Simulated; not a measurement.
Steps from a short run of molecular dynamics on a 1×1×1 supercell (4 atoms) of CdHgTe₂ (ordering on zincblende), relaxed with r2SCAN; forces from PBEsol in a PAW code, 4×4×4 mesh, Fermi-Dirac smearing of 0.069 eV, Langevin thermostat and barostat (NPT), set at 800 K. Spin polarisation is off, nuclei are classical, and the run is far too short for thermal averages. The structure comes from a prototype and may be hypothetical.

Task: At 66 fs the positions in Å are
```
cell (Å): 2.297 1.326 7.485; -2.297 1.326 7.485; 0.000 -2.653 7.485
Cd   2.243   1.484   7.582
Hg  -0.012  -0.161  11.246
Te   0.000   0.079   8.429
Te  -0.108  -0.127  19.657
```
What are the forces, and how far does the free energy (smearing included) lie above that of step 0, with the atoms on their sites?

Result: 15.1 meV an atom; forces in eV/Å:
```
cell (Å), as above: 2.297 1.326 7.485; -2.297 1.326 7.485; 0.000 -2.653 7.485
Cd   0.213  -0.415  -0.434
Hg  -0.399   0.118  -0.041
Te  -0.279   0.342   0.115
Te   0.465  -0.046   0.359
```

The PBEsol dynamics run behind this (4 atoms in its input) took 2.9 min on 4 threads of Arm Neoverse V1, with a peak memory of 0.69 GiB. Command: `dft run input.yaml --threads 4 --pin off --max-ram 3686MiB --backend cpu --events-out ev --progress --plain --runs-dir out`. The host was shared, and the program was a development build.
